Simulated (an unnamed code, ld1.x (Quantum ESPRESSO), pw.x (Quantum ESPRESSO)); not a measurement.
lead: does the TM potential hold in the solid?

* Element: lead (Pb)
* Generator: ld1.x (Quantum ESPRESSO) 7.5
* Type: norm-conserving Troullier–Martins (Kleinman–Bylander form)
* Functional: PBE
* Relativity: scalar-relativistic
* Frozen core: [Xe] 4f14
* Valence charge: 14
* Reference configuration: 5d10 6s2 6p2
* Partial waves: 6p (bound): rc 1.90 bohr; 5d (bound): rc 1.95 bohr; 6s (bound): rc 2.10 bohr
* Local potential: the s channel
* Core correction: none

Atomic tests: cutoffs needed: 50 Ry and 90 Ry (the cutoffs (Ry, on a coarse ladder) from which the occupation-weighted sum of valence levels, in a spherical-Bessel basis at the reference potential, stays within 10 and 1 mRy of its value at 400 Ry); ghost test: no extra level below or beside the all-electron valence levels (p, d, s, f tested) (spherical-Bessel basis up to 400 Ry, 20 bohr box); largest excitation error: -108 meV (all-electron minus pseudo) for 5d9 6s2 6p3, out of 7 test configurations.

Crystal test: fcc Pb in pw.x 7.5, no spin, 11³ k-points, Fermi–Dirac smearing 0.01 Ry, cutoffs 110/440 Ry. The lattice is a test structure that the element need not adopt, and mesh and smearing are coarse.

pw.x input:

```
&control
  calculation='scf', prefix='x', pseudo_dir='./', outdir='./tmp', tstress=.true., disk_io='low'
/
&system
  ibrav=0, nat=1, ntyp=1, ecutwfc=110, ecutrho=440, nbnd=15,
  occupations='smearing', smearing='fd', degauss=0.01
/
&electrons
  conv_thr=1e-09, mixing_beta=0.4, electron_maxstep=70
/
ATOMIC_SPECIES
Pb 1.0 Pb.UPF
CELL_PARAMETERS angstrom
  0.00000000 2.52044567 2.52044567
  2.52044567 0.00000000 2.52044567
  2.52044567 2.52044567 0.00000000
ATOMIC_POSITIONS crystal
Pb 0.0000 0.0000 0.0000
K_POINTS automatic
11 11 11 0 0 0
```

```bash
pw.x < Pb.scf.in > Pb.scf.out
```

How does the run end?

It converges; the pressure is 0.30 GPa against -0.05 GPa from all-electron LAPW.  The log shows:

```
     unit-cell volume          =     216.1019 (a.u.)^3
     number of electrons       =        14.00
     number of Kohn-Sham states=           15
     kinetic-energy cutoff     =     110.0000  Ry
     charge density cutoff     =     440.0000  Ry
     scf convergence threshold =      1.0E-09
     Exchange-correlation= PBE
     number of k points=    56  Fermi-Dirac smearing, width (Ry)=  0.0100
     iteration #  1     ecut=   110.00 Ry     beta= 0.40
     c_bands:  1 eigenvalues not converged
     total energy              =    -119.81985795 Ry
     estimated scf accuracy    <       0.00234825 Ry
     iteration #  2     ecut=   110.00 Ry     beta= 0.40
     total energy              =    -119.81993468 Ry
     estimated scf accuracy    <       0.00037212 Ry
     iteration #  3     ecut=   110.00 Ry     beta= 0.40
     total energy              =    -119.81998969 Ry
     estimated scf accuracy    <       0.00002978 Ry
     iteration #  4     ecut=   110.00 Ry     beta= 0.40
     total energy              =    -119.81999143 Ry
     estimated scf accuracy    <       0.00000014 Ry
     iteration #  5     ecut=   110.00 Ry     beta= 0.40
     total energy              =    -119.81999173 Ry
     estimated scf accuracy    <       0.00000003 Ry
     iteration #  6     ecut=   110.00 Ry     beta= 0.40
     total energy              =    -119.81999173 Ry
     estimated scf accuracy    <          6.7E-09 Ry
     iteration #  7     ecut=   110.00 Ry     beta= 0.40
     the Fermi energy is    10.5730 ev
!    total energy              =    -119.81999173 Ry
     estimated scf accuracy    <          6.9E-10 Ry
     smearing contrib. (-TS)   =      -0.00231693 Ry
     The total energy is F=E-TS. E is the sum of the following terms:
     one-electron contribution =     -37.52005773 Ry
     hartree contribution      =      26.79710930 Ry
     xc contribution           =     -14.75901175 Ry
     ewald contribution        =     -94.33571461 Ry
     convergence has been achieved in   7 iterations
          total   stress  (Ry/bohr**3)                   (kbar)     P=        3.05
```

Cost: one of the runs behind this took 2 s of wall time on one thread of Arm Neoverse V1. The machine was shared with other jobs, which can slow a run.
